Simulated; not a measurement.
Level of theory: DFT PBE, scalar-relativistic, plane waves, PAW. All cells share a 420 eV cutoff and Γ-centred k meshes spaced about 0.3 Å⁻¹ or finer (0.25 for metals, 2π included). No spin polarisation.

Temperature and zero-point effects are left out.

Two relaxed structures of Ga3BSb2:

1.

Space group P3m1 (No. 156). a = 3.860 Å, b = 3.860 Å, c = 11.034 Å, α = 90.00°, β = 90.00°, γ = 120.00°
```csv
atom,site,symmetry,x,y,z
Ga,1a,3m.,0.0000,0.0000,0.2361
Ga,1c,3m.,0.6667,0.3333,0.6348
Ga,1b,3m.,0.3333,0.6667,0.8532
B,1b,3m.,0.3333,0.6667,0.6655
Sb,1a,3m.,0.0000,0.0000,0.9942
Sb,1c,3m.,0.6667,0.3333,0.3662
```

2.

Space group P-3m1 (No. 164). a = 3.482 Å, b = 3.482 Å, c = 11.386 Å, α = 90.00°, β = 90.00°, γ = 120.00°
```csv
atom,site,symmetry,x,y,z
Ga,2d,3m.,0.3333,0.6667,0.0884
Ga,1b,-3m.,0.0000,0.0000,0.5000
B,1a,-3m.,0.0000,0.0000,0.0000
Sb,2d,3m.,0.3333,0.6667,0.6938
```

Task: Which form is favoured at zero pressure, and by what margin per atom?

Result: Cell 2 is lower, by 19 meV/atom. Cell 1 has space group P3m1 (No. 156), 23.7 Å³/atom and no gap on its mesh; cell 2 has space group P-3m1 (No. 164), 19.9 Å³/atom and no gap. The shortest distance is 2.07 Å (Ga–B) in cell 1 and 2.25 Å (Ga–B) in cell 2. The denser one is the lower, and pressure would at first widen the difference. Even the lower one lies +0.30 eV/atom against the reference forms of the elements (uncorrected), so neither is stable at this level. In cell 1, Ga on its first site is surrounded by 4 Sb at 2.65–2.67 Å; B has 1 Ga at 2.07 Å and 3 Ga at 2.25 Å; Sb on its first site has 4 Ga at 2.67–2.72 Å; 3 more sites not described. In cell 2, around Ga on a site of symmetry 3m lie 3 B at 2.25 Å, 3 Ga at 2.84 Å and 3 Sb at 3.19 Å; B has 6 Ga at 2.25 Å; Sb has 3 Ga at 2.98 Å, 3 Ga at 3.19 Å and 6 Sb at 3.48 Å; 1 more site not described. Both come from trial cells of a structure search, whose lowest cell (P3m1, 21.9 Å³/atom) lies 56 meV/atom below the lower of the two.

For metals, differences of a few meV/atom aren't resolved. These runs have no spin–orbit coupling, which can matter for Sb. Cells relaxed within their symmetry can be saddle points. Some candidate types were left out of the draw beforehand, so a known form may be missing.

Time and hardware: 3 of the runs behind this (PBE cell relaxation; inputs of 6 atoms) took 5.1 to 8.6 min of wall time each, on one thread of Intel Xeon at 2.5 GHz (Skylake/Cascade Lake). Launch command: `dft run input.yaml --threads 1 --pin off --max-ram 2560MiB --backend cpu --events-out ev --progress --plain --runs-dir out`. The hosts were shared, so the times are rough. The program was a development build.
